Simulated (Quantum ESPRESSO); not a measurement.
TiSe:

```
Ti Se
1.0
     4.38403    0.00000    0.00000
    -2.19202    3.79668    0.00000
     0.00000    0.00000    7.18003
Ti Se
2 2
Direct
  0.66667 0.33333 0.00000
  0.33333 0.66667 0.50000
  0.66667 0.33333 0.62520
  0.33333 0.66667 0.12520
```

The cell comes from a database or a generator and needn't be the stable form of this composition.

Base run:

```yaml
Program: Quantum ESPRESSO 7.5
Functional: LDA
Potentials_or_basis: SPMS 1.0 PBE
Cutoff: 952 eV
Density_cutoff: 3810 eV
k_mesh: 5 × 5 × 3
Occupations: gaussian, width 0.05 eV
Spin: collinear spin, antiferromagnetic start
Starting_moments: "[2.0, -2.0, 0.0, 0.0] μB"
Hubbard_terms: Ti d U = 6 eV
```

Its results: band gap on the k mesh 2.27 eV, indirect (least direct gap 2.64 eV); pressure -1.7 GPa; net moment 0.00 μB per cell; site moments Ti +1.63, -1.63; Se +0.01, -0.01 μB; largest force 0.078 eV/Å.

**Question.** After a change of settings the same cell gave: band gap on the k mesh 2.82 eV, indirect (least direct gap 3.08 eV); pressure 3.9 GPa; net moment 0.00 μB per cell; site moments Ti +1.66, -1.66; Se +0.02, -0.02 μB; largest force 0.068 eV/Å. Which change was it?
A. functional from LDA to revPBE
B. functional from LDA to PBE
C. functional from LDA to PBEsol
D. functional from LDA to PW91

**Answer.** A.

revPBE binds less tightly than LDA, so the same cell stands under more pressure.

Caveats: the potentials were made for another functional, which shifts forces and pressure; an odd mesh through Γ misses points on the zone boundary, where band edges often lie.

Cost: 6 timed runs behind this (inputs of 4 atoms) took 3 to 3.3 min of wall time each (median 3.1 min), on 2 MPI ranks of Arm Neoverse N1. For example: PW91+U single point, 3.1 min; PBEsol+U single point, 3.1 min; PBE+U single point, 3.1 min; revPBE+U single point, 3.2 min; LDA+U single point, 3.3 min. The times give a sense of scale, and aren't a controlled comparison. The hosts were shared, so the times are rough.
